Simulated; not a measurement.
Crystal: MgSe.

```
CELL_PARAMETERS angstrom
3.05410 0.00000 0.00000
0.00000 3.11211 0.00000
0.00000 0.00000 4.87711
ATOMIC_POSITIONS crystal
Mg 0.00000 0.00000 0.00000
Se 0.00000 0.50000 0.50000
```

The cell was built by a generator and needn't be a form met in nature.

- Program: an electronic-structure code
- Task: relaxation of cell and atoms
- Functional: HSE03
- Potentials or basis: built-in PAW
- Cutoff: 420 eV (not typed: the program's choice for these potentials)
- k mesh: 5 × 5 × 3
- Occupations: fermi-dirac, width 0.05 eV
- Spin: no spin polarisation

At the start: volume 23.18 Å³/atom.

Question: Where does the relaxation end?

Answer: It ends after 35 steps and the volume is 42.43 Å³/atom (+83.0 %); space group P4/mmm (No. 123, to 0.05 Å).

Step by step:
```csv
step,energy change (eV),largest force (eV/Å),volume (Å³)
1,0.0000,0.0000,46.36
2,-0.1586,0.0000,45.60
3,-0.3782,0.0000,44.89
4,-0.6900,0.0000,44.70
5,-0.9017,0.0000,44.84
6,-0.9772,0.0000,48.01
7,-1.1581,0.0000,48.65
8,-1.3113,0.0000,48.95
9,-1.4459,0.0000,50.20
10,-1.5307,0.0000,51.93
11,-1.5547,0.0000,53.96
12,-1.5551,0.0000,53.81
13,-1.5552,0.0000,53.94
14,-1.6255,0.0000,53.94
15,-1.6659,0.0000,56.11
16,-1.6937,0.0000,58.40
17,-1.7128,0.0000,60.46
18,-1.7256,0.0000,62.55
19,-1.7326,0.0000,64.64
20,-1.7339,0.0000,66.14
21,-1.7339,0.0000,65.96
22,-1.7414,0.0000,65.96
23,-1.7463,0.0000,67.84
24,-1.7500,0.0000,69.92
25,-1.7526,0.0000,71.92
26,-1.7541,0.0000,74.05
27,-1.7547,0.0000,76.00
28,-1.7548,0.0000,76.05
29,-1.7564,0.0000,76.05
30,-1.7568,0.0000,76.73
31,-1.7576,0.0000,78.75
32,-1.7581,0.0000,80.78
33,-1.7584,0.0000,82.80
34,-1.7584,0.0000,84.85
35,-1.7590,0.0000,84.85
```

Final structure:
```xyz
2
Lattice="6.2797 0.0000 0.0000 0.0000 3.6648 0.0000 0.0000 0.0000 3.6871" Properties=species:S:1:pos:R:3 pbc="T T T"
Mg    0.0000    0.0000    0.0000
Se    0.0000    1.8324    1.8435
```

Caveat: the k mesh is coarse (spacing up to 0.43 Å⁻¹), so the values aren't converged, least of all with exact exchange; the volume moved by over 15 %; the plane-wave basis is chosen anew once the cell has moved, so the energies of steps on either side of that aren't comparable; the PAW data sets come from PBE, with cores solved anew for the run's functional, which leaves a small shift of forces and pressure.

Cost: the HSE03 cell relaxation behind this (2 atoms in its input) took 4.6 min on one NVIDIA H100 GPU, with 2 threads of AMD EPYC 7R13 (Zen 3). The host was shared, so the time is rough. The program was a development build.
